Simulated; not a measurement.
A WSe2 bilayer, stacking AB': a single-point calculation in a plane-wave code (LC-ωPBE). The geometry is the r2SCAN+rVV10 minimum.

The input:
```yaml
crystal:
  lattice:
    - [3.2981412513, 0.0, 0.0]
    - [-1.6490706257, 2.8562741089, 0.0]
    - [0.0, 0.0, 44.8155508752]
  atoms:
    - { symbol: W, position: [0.3333333333, 0.6666666667, 0.2323936172] }
    - { symbol: Se, position: [0.6666666667, 0.3333333333, 0.2695673216] }
    - { symbol: Se, position: [0.6666666667, 0.3333333333, 0.1952408485] }
    - { symbol: W, position: [0.0, 0.0, 0.3923895095] }
    - { symbol: Se, position: [0.6666666667, 0.3333333333, 0.4295422782] }
    - { symbol: Se, position: [0.6666666667, 0.3333333333, 0.3552158051] }
  periodic: [true, true, false]
kpoints:
  mp_grid: { grid: [6, 6, 1] }
hamiltonian:
  xc: lc_wpbe
scf:
  occupations: { method: fixed }
  n_extra_bands: 5
output:
  forces: true
  stress: true
  eigenvalues: true
```

Wall time 100 s on 1 × NVIDIA H100 80GB HBM3 with 2 threads of AMD EPYC 7R13 Processor (Zen 3), on a shared host; peak host memory 4.9 GiB.

What the program printed (shortened):
```
Pseudopotential: W, paw, valence charge 14, recommended cutoff 420 eV (normal)
Pseudopotential: Se, paw, valence charge 16, recommended cutoff 420 eV (normal)
Functional definition: LC-wPBE
Crystal: 6 atoms, lattice volume = 422.180 Å³
Basis set: ecut = 420 eV, 8393 PW (Γ)
Bands: 51, of which v1, the nominal top of the filled ones, is band 46 counted from 1 (45 counted from 0)
Symmetry: 12 space group operations
Space group: P-3m1 (ITA 164)
k-points: 7 of 36
Exchange kernel: α = 0.0000 at short range, 1.0000 at long range (ω = 0.7559 Å⁻¹), several ranges, Wigner–Seitz truncation, v(0) = 19313.5079 eV·Å³, q-mesh 6×6×1
preconditioner: auto → none  [insulator: Δε(μ)=5.782 eV  ℏωp=10.8 eV]
hybrid outer 1: dexx = +4.249e-1 eV, tail = 4.53e-3 eV
hybrid outer 2: dexx = +1.209e-4 eV, tail = 1.17e-5 eV, Δε = 1.63e-2 eV, ΔF = 2.57e-2 eV/Å
hybrid outer 3: dexx = +3.881e-7 eV, tail = 5.27e-8 eV, Δε = 5.04e-4 eV, ΔF = 3.76e-4 eV/Å
Free energy (F): -42632.054579 eV
Fermi energy:    -7.590738 eV
--- Forces (eV/Å), atoms counted from 1 ---
  atom   1  W       0.00000      0.00000    -0.00840
  atom   2  Se      0.00000      0.00000    -0.70838
  atom   3  Se      0.00000      0.00000      0.62075
  atom   4  W       0.00000      0.00000      0.00840
  atom   5  Se      0.00000      0.00000    -0.62075
  atom   6  Se      0.00000      0.00000      0.70838
--- 2D stress c σ (N/m, compression-positive) ---
       -8.167321       0.000000       0.000000
        0.000000      -8.167321       0.000000
        0.000000       0.000000       0.000000
  P = ½ c Tr σ = -8.1673 N/m
--- Band table (eV; the first three rows and the last of 7) ---
  k-point 0: bands = […, -9.3307, -9.3307, -9.3188, -9.3188, -8.3444, -7.8294, 0.3037, 0.3037, 0.3228, 0.3242, …]
  k-point 1: bands = […, -10.1578, -10.1442, -9.8940, -9.5460, -8.6146, -8.3205, -0.8770, -0.5264, -0.1729, -0.0882, …]
  k-point 2: bands = […, -10.8136, -10.3571, -9.6488, -9.6248, -9.5593, -9.4670, -0.8237, -0.5214, -0.4918, -0.4598, …]
  k-point 6: bands = […, -12.3535, -12.3535, -11.3054, -10.8794, -7.5907, -7.5907, -1.7478, -1.7478, 0.2716, 0.2716, …]
```

The rows of the band table are 0: (0, 0, 0) = Γ, 1: (0, 1/6, 0), 2: (0, 1/3, 0), 6: (1/3, 1/3, 0) = K.

LC-ωPBE gives a direct gap of 5.84 eV at K. The gap is the least over the mesh and the extra points. With the atoms held, the mean in-plane stress is -8.2 N/m (compression positive). The stress of a hybrid is loosely converged here. The largest force is 0.71 eV/Å.

Simulation only: spin-unpolarised, and no claim that this is the phase found in nature.

Spin-orbit coupling is left out, which matters wherever the heavy atoms make up the band edges.

The meshes of the hybrids are coarse, so their gaps aren't converged to the digits shown.
